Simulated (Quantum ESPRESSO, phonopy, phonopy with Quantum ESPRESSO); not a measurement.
# SiC (F-43m): phonons against volume, part 2 of 3

Which modes of SiC drive its thermal expansion?

Quantum ESPRESSO 7.5; DFT LDA, scalar-relativistic, plane waves, GBRV ultrasoft pseudopotentials.

So far. Step 13 (Ground state at this cell, V/V0 0.985): The run ends at a pressure of 3.56 GPa. Step 14 (Born charges and dielectric tensor): The Born charges sum to zero within 0.0025 e; the rest is removed before use. Acoustic frequencies in this log differ from zero by the error of the sum rule, which ph.x does not impose.

**15. Forces on a displaced cell**

System of this step: SiC. The cell holds 54 atoms: 27 Si and 27 C. Its edges and angles: a = 9.135 Å, b = 9.135 Å, c = 9.135 Å, α = 60.0°, β = 60.0°, γ = 60.0°. It derives from SiC, repeated 3×3×3.

disp-00001.in

```
 &control
    calculation='scf',
    prefix='x',
    outdir='./tmp',
    pseudo_dir='./pseudo',
    tprnfor=.true.,
    disk_io='none',
 /
 &system
    ibrav=0,
    nat=54,
    ntyp=2,
    ecutwfc=45.0,
    ecutrho=270.0,
    occupations='fixed',
    nbnd=110,
 /
 &electrons
    conv_thr=1.0d-11,
    mixing_beta=0.7,
    electron_maxstep=100,
 /
ATOMIC_SPECIES
 Si     28.0850  Si.upf
 C      12.0110  C.upf
CELL_PARAMETERS angstrom
     0.000000000    6.459724328    6.459724328
     6.459724328    0.000000000    6.459724328
     6.459724328    6.459724328    0.000000000
ATOMIC_POSITIONS crystal
 Si     0.002189279   0.000000000   0.000000000
 Si     0.333333333   0.000000000   0.000000000
 Si     0.666666667   0.000000000   0.000000000
 Si     0.000000000   0.333333333   0.000000000
 Si     0.333333333   0.333333333   0.000000000
 Si     0.666666667   0.333333333   0.000000000
 Si     0.000000000   0.666666667   0.000000000
 Si     0.333333333   0.666666667   0.000000000
[... 42 atom lines left out ...]
 C      0.750000000   0.416666667   0.750000000
 C      0.083333333   0.750000000   0.750000000
 C      0.416666667   0.750000000   0.750000000
 C      0.750000000   0.750000000   0.750000000
K_POINTS automatic
 3 3 3 0 0 0
```

Started as:

```sh
$ OMP_NUM_THREADS=1 mpirun -n 4 pw.x -nk 4 -in disp-00001.in > disp-00001.out
```

The job ended after 10 min (4 MPI ranks of Arm Neoverse V1, shared host; 41 min of CPU time).

**16. Lattice dynamics at this volume, V/V0 0.985**

This step: DFT LDA, scalar-relativistic, plane waves, GBRV ultrasoft pseudopotentials (phonopy with Quantum ESPRESSO 4.10.0 / 7.5).

Run time: 10 min. Hardware: 8 threads; 81 min of CPU time.

No mode is imaginary beyond numerical noise along the path. The highest zone-centre mode (no LO–TO term) moved by +1.7 % for a volume change of -1.5 %.

The time given is that of the 2 pw.x runs on displaced cells behind this step.

**17. Ground state at this cell, V/V0 1.03**

This step: DFT LDA, scalar-relativistic, plane waves, GBRV ultrasoft pseudopotentials (Quantum ESPRESSO 7.5).

System of this step: SiC. Symmetry: F-43m, No. 216, cubic system. The conventional cell has a = 4.371 Å, b = 4.371 Å, c = 4.371 Å, α = 90.00°, β = 90.00°, γ = 90.00°. Nearest to Si lie 4 C at 1.89 Å. Nearest to C lie 4 Si at 1.89 Å. Farther neighbours are not listed.

scf.in

```
 &control
    calculation='scf',
    prefix='x',
    outdir='./tmp',
    pseudo_dir='./pseudo',
    tprnfor=.true.,
    tstress=.true.,
 /
 &system
    ibrav=0,
    nat=2,
    ntyp=2,
    ecutwfc=45.0,
    ecutrho=270.0,
    occupations='fixed',
    nbnd=6,
 /
 &electrons
    conv_thr=1.0d-12,
    mixing_beta=0.7,
    electron_maxstep=100,
 /
ATOMIC_SPECIES
 Si     28.0850  Si.upf
 C      12.0110  C.upf
CELL_PARAMETERS angstrom
     0.000000000    2.185544874    2.185544874
     2.185544874    0.000000000    2.185544874
     2.185544874    2.185544874    0.000000000
ATOMIC_POSITIONS crystal
 Si     0.000000000   0.000000000   0.000000000
 C      0.250000000   0.250000000   0.250000000
K_POINTS automatic
 12 12 12 0 0 0
```

Started as:

```sh
$ OMP_NUM_THREADS=1 mpirun -n 8 pw.x -nk 8 -in scf.in > scf.out
```

It took 2 s on 8 MPI ranks; 15 s of CPU time.

The run ends at a pressure of -6.40 GPa.

**18. Zone-centre response**

ph.in

```
phonons
 &inputph
    prefix='x',
    outdir='./tmp',
    fildyn='x.dyn',
    tr2_ph=1.0d-18,
    epsil=.true.,
 /
0.000000000 0.000000000 0.000000000
```

scf.in is that of step 17.

Started as:

```sh
$ OMP_NUM_THREADS=1 mpirun -n 8 ph.x -nk 8 -in ph.in > ph.out
```

Elapsed: 15 s, on 8 MPI ranks.

ε∞:

```
7.00 0.00 0.00
0.00 7.00 0.00
0.00 0.00 7.00
```

The Born charges sum to zero within 0.0023 e; the rest is removed before use. Acoustic frequencies in this log differ from zero by the error of the sum rule, which ph.x does not impose.

**19. A displaced supercell**

System of this step: SiC. The cell holds 54 atoms: 27 Si and 27 C. Its edges and angles: a = 9.272 Å, b = 9.272 Å, c = 9.272 Å, α = 60.0°, β = 60.0°, γ = 60.0°. It derives from SiC, repeated 3×3×3.

disp-00001.in, as its differences from that of step 15:

```diff
@@ -26,7 +26,7 @@
 CELL_PARAMETERS angstrom
-     0.000000000    6.459724328    6.459724328
-     6.459724328    0.000000000    6.459724328
-     6.459724328    6.459724328    0.000000000
+     0.000000000    6.556634623    6.556634623
+     6.556634623    0.000000000    6.556634623
+     6.556634623    6.556634623    0.000000000
 ATOMIC_POSITIONS crystal
- Si     0.002189279   0.000000000   0.000000000
+ Si     0.002156920   0.000000000   0.000000000
  Si     0.333333333   0.000000000   0.000000000
```

Started as:

```sh
$ OMP_NUM_THREADS=1 mpirun -n 4 pw.x -nk 4 -in disp-00001.in > disp-00001.out
```

Elapsed: 11 min, on 4 MPI ranks; 44 min of CPU time.

**20. Lattice dynamics at this volume, V/V0 1.03**

This step: DFT LDA, scalar-relativistic, plane waves, GBRV ultrasoft pseudopotentials (phonopy with Quantum ESPRESSO 4.10.0 / 7.5).

Run time: 11 min. Hardware: 8 threads; 89 min of CPU time.

Phonopy, LO-TO term from ph.x's tensors. Phonon branches along the path, in cm⁻¹:

```
    point  branch 1  branch 2  branch 3  branch 4  branch 5  branch 6
        Γ         0         0         0       772       772       944
  halfway       267       267       391       753       753       894
        X       368       368       610       740       740       824
  halfway       364       391       594       737       740       825
        U       352       439       553       733       736       829
jump to K       352       439       553       733       736       829
  halfway       216       308       416       750       766       870
        Γ         0         0         0       772       772       944
  halfway       189       189       396       758       758       894
        L       268       268       593       743       743       820
  halfway       321       387       552       738       742       826
        W       391       437       536       728       745       825
  halfway       379       396       580       734       742       824
        X       368       368       610       740       740       824
```

No mode is imaginary beyond numerical noise along the path. The highest zone-centre mode (no LO–TO term) moved by -3.3 % for a volume change of +3.0 %.

The time given is that of the 2 pw.x runs on displaced cells behind this step.

**21. Self-consistent run, V/V0 0.97**

This step: DFT LDA, scalar-relativistic, plane waves, GBRV ultrasoft pseudopotentials (Quantum ESPRESSO 7.5).

System of this step: SiC. It takes space group F-43m (No. 216, cubic). Conventional cell: a = 4.285 Å, b = 4.285 Å, c = 4.285 Å, α = 90.00°, β = 90.00°, γ = 90.00°. Nearest to Si lie 4 C at 1.86 Å. C has 4 Si at 1.86 Å nearest. Farther neighbours are not listed.

scf.in, as its differences from that of step 18:

```diff
@@ -26,5 +26,5 @@
 CELL_PARAMETERS angstrom
-     0.000000000    2.185544874    2.185544874
-     2.185544874    0.000000000    2.185544874
-     2.185544874    2.185544874    0.000000000
+     0.000000000    2.142255326    2.142255326
+     2.142255326    0.000000000    2.142255326
+     2.142255326    2.142255326    0.000000000
 ATOMIC_POSITIONS crystal
```

Started as:

```sh
$ OMP_NUM_THREADS=1 mpirun -n 8 pw.x -nk 8 -in scf.in > scf.out
```

The job ended after 1.9 s (8 MPI ranks; 14 s of CPU time).

The run ends at a pressure of 7.39 GPa.

**22. Born charges and dielectric tensor**

ph.in is that of step 18.

scf.in is that of step 21.

Started as:

```sh
$ OMP_NUM_THREADS=1 mpirun -n 8 ph.x -nk 8 -in ph.in > ph.out
```

Wall time 15 s (8 MPI ranks).

ε∞:

```
6.85 0.00 0.00
0.00 6.85 0.00
0.00 0.00 6.85
```

The Born charges sum to zero within 0.0025 e; the rest is removed before use. Acoustic frequencies in this log differ from zero by the error of the sum rule, which ph.x does not impose.

**23. Forces on a displaced cell**

System of this step: SiC. The cell holds 54 atoms: 27 Si and 27 C. Its edges and angles: a = 9.089 Å, b = 9.089 Å, c = 9.089 Å, α = 60.0°, β = 60.0°, γ = 60.0°. It derives from SiC, repeated 3×3×3.

disp-00001.in, as its differences from that of step 19:

```diff
@@ -26,7 +26,7 @@
 CELL_PARAMETERS angstrom
-     0.000000000    6.556634623    6.556634623
-     6.556634623    0.000000000    6.556634623
-     6.556634623    6.556634623    0.000000000
+     0.000000000    6.426765978    6.426765978
+     6.426765978    0.000000000    6.426765978
+     6.426765978    6.426765978    0.000000000
 ATOMIC_POSITIONS crystal
- Si     0.002156920   0.000000000   0.000000000
+ Si     0.002200506   0.000000000   0.000000000
  Si     0.333333333   0.000000000   0.000000000
```

Started as:

```sh
$ OMP_NUM_THREADS=1 mpirun -n 4 pw.x -nk 4 -in disp-00001.in > disp-00001.out
```

Wall time 11 min (4 MPI ranks); 42 min of CPU time.

**24. Lattice dynamics at this volume, V/V0 0.97**

This step: DFT LDA, scalar-relativistic, plane waves, GBRV ultrasoft pseudopotentials (phonopy with Quantum ESPRESSO 4.10.0 / 7.5).

Elapsed: 11 min, on 8 threads.

No mode is imaginary beyond numerical noise along the path. The highest zone-centre mode (no LO–TO term) moved by +3.5 % for a volume change of -3.0 %.

The time given is that of the 2 pw.x runs on displaced cells behind this step.

**25. Self-consistent run, V/V0 1.05**

This step: DFT LDA, scalar-relativistic, plane waves, GBRV ultrasoft pseudopotentials (Quantum ESPRESSO 7.5).

System of this step: SiC. It takes space group F-43m (No. 216, cubic). Conventional cell: a = 4.399 Å, b = 4.399 Å, c = 4.399 Å, α = 90.00°, β = 90.00°, γ = 90.00°. Nearest to Si lie 4 C at 1.90 Å. C has 4 Si at 1.90 Å nearest. Farther neighbours are not listed.

scf.in, as its differences from that of step 22:

```diff
@@ -26,5 +26,5 @@
 CELL_PARAMETERS angstrom
-     0.000000000    2.142255326    2.142255326
-     2.142255326    0.000000000    2.142255326
-     2.142255326    2.142255326    0.000000000
+     0.000000000    2.199600212    2.199600212
+     2.199600212    0.000000000    2.199600212
+     2.199600212    2.199600212    0.000000000
 ATOMIC_POSITIONS crystal
```

Started as:

```sh
$ OMP_NUM_THREADS=1 mpirun -n 8 pw.x -nk 8 -in scf.in > scf.out
```

The job ended after 1.9 s (8 MPI ranks; 15 s of CPU time).

The run ends at a pressure of -10.18 GPa.

**26. Born charges and dielectric tensor**

ph.in is that of step 22.

scf.in is that of step 25.

Started as:

```sh
$ OMP_NUM_THREADS=1 mpirun -n 8 ph.x -nk 8 -in ph.in > ph.out
```

Elapsed: 15 s, on 8 MPI ranks.

The Born charges sum to zero within 0.0023 e; the rest is removed before use. Acoustic frequencies in this log differ from zero by the error of the sum rule, which ph.x does not impose.

**27. A displaced supercell**

System of this step: SiC. The cell holds 54 atoms: 27 Si and 27 C. Its edges and angles: a = 9.332 Å, b = 9.332 Å, c = 9.332 Å, α = 60.0°, β = 60.0°, γ = 60.0°. It derives from SiC, repeated 3×3×3.

disp-00001.in, as its differences from that of step 23:

```diff
@@ -26,7 +26,7 @@
 CELL_PARAMETERS angstrom
-     0.000000000    6.426765978    6.426765978
-     6.426765978    0.000000000    6.426765978
-     6.426765978    6.426765978    0.000000000
+     0.000000000    6.598800635    6.598800635
+     6.598800635    0.000000000    6.598800635
+     6.598800635    6.598800635    0.000000000
 ATOMIC_POSITIONS crystal
- Si     0.002200506   0.000000000   0.000000000
+ Si     0.002143137   0.000000000   0.000000000
  Si     0.333333333   0.000000000   0.000000000
```

Started as:

```sh
$ OMP_NUM_THREADS=1 mpirun -n 4 pw.x -nk 4 -in disp-00001.in > disp-00001.out
```

Elapsed: 11 min, on 4 MPI ranks; 45 min of CPU time.

**28. Lattice dynamics at this volume, V/V0 1.05**

This step: DFT LDA, scalar-relativistic, plane waves, GBRV ultrasoft pseudopotentials (phonopy with Quantum ESPRESSO 4.10.0 / 7.5).

It took 11 min on 8 threads.

No mode is imaginary beyond numerical noise along the path. The highest zone-centre mode (no LO–TO term) moved by -5.4 % for a volume change of +5.0 %.

The time given is that of the 2 pw.x runs on displaced cells behind this step.

**29. How the modes move with volume**

This step: DFT LDA, scalar-relativistic, plane waves, GBRV ultrasoft pseudopotentials (phonopy 4.10.0).

This step gave:

```yaml
share_of_modes_with_a_negative_grueneisen_parameter: 0.049
```

Mean Grüneisen, by row:

```
T (K)  heat-capacity-weighted mean  root mean square
   50                        0.109             0.344
  100                        0.248             0.412
  200                        0.517             0.693
  300                        0.679              0.84
  500                        0.793             0.933
  800                        0.837             0.966
```

The mean mode Grueneisen parameter by wavenumber:

```
wavenumber (cm⁻¹)  mean mode Grueneisen parameter
               16                               -
               49                          -0.118
              114                           -0.01
              146                           0.164
              211                           0.116
              243                           0.124
              276                           0.135
              340                           0.303
              373                           0.397
              405                           0.525
              470                           0.875
              502                           0.926
              567                           0.914
              600                           0.896
              632                           0.836
              697                               -
              729                               -
              762                            1.35
              827                               -
              859                            1.18
              924                            1.08
              956                            1.07
```

Volume series, by row:

```
 V/V0  V (Å³/atom)  pressure (GPa)  E - E0 (meV/atom)  gap (eV)  zero-point energy (meV/atom)  lowest on the path (cm⁻¹)  highest at Gamma without the LO-TO term (cm⁻¹)
 0.97        9.831           7.392                7.1     1.274                         114.6                          0                                           826.8
0.985        9.983           3.557              1.812     1.288                         112.8                          0                                           812.6
    1        10.14          -0.008                  0     1.301                         111.1                          0                                           798.8
1.015        10.29          -3.323              1.483     1.314                         109.4                          0                                           785.4
 1.03        10.44          -6.405              6.006     1.325                         107.7                          0                                           772.4
 1.05        10.64          -10.18              16.36     1.341                         105.6                          0                                           755.7
```

Table of optical frequency at Gamma without the LO-TO term, mode 4 by V/V0:

```
  V/V0  optical frequency at Gamma without the LO-TO term, mode 4 (cm⁻¹)
0.9700                                                               827
0.9850                                                               813
1.0000                                                               799
1.0150                                                               785
1.0300                                                               772
1.0500                                                               756
```

Grüneisen at points, by row:

```
point  branch  frequency (cm⁻¹)  mode Grüneisen parameter
    Γ       4             798.8                      1.13
    Γ       6             974.1                      1.07
    X       1             370.9                      0.26
    X       3             625.1                      0.83
    X       4               772                      1.44
    X       6             852.6                      1.14
    U       1             353.2                      0.12
    U       2             446.5                      0.54
    U       3             568.1                      0.89
    U       4             764.6                      1.43
    U       5             765.6                      1.31
    U       6             859.6                      1.22
    K       1             353.2                      0.12
    K       2             446.5                      0.54
    K       3             568.1                      0.89
    K       4             764.6                      1.43
    K       5             765.6                      1.31
    K       6             859.6                      1.22
    L       1             267.5                     -0.04
    L       3             610.3                      0.96
    L       4             772.3                      1.31
    L       6             848.5                      1.15
    W       1             398.4                      0.59
    W       2             439.9                      0.21
    W       3             551.5                      0.94
    W       4             755.9                      1.27
    W       5             777.6                      1.45
    W       6             855.7                      1.24
```

The printed pressures lie 0.11 GPa below −dE/dV of the same runs on average, in a series that spans 18 GPa: energy and stress disagree, as they do when the basis is incomplete, so the pressures are not converged.

[end of part 2 of 3]

[Logs are printed without paths, hosts, clocks, repeated set-up lines and the standing remarks that a program may print on its own settings, such as how far it seeks lower states.]

[Hosts, paths, dates, database ids (printed as entryN), source tags and the programs' standing remarks are cut or masked in the printed files.]

[A step with changed settings may run another functional than the one named; its input shows which.]

[Of the runs on displaced cells, only some may be shown.]
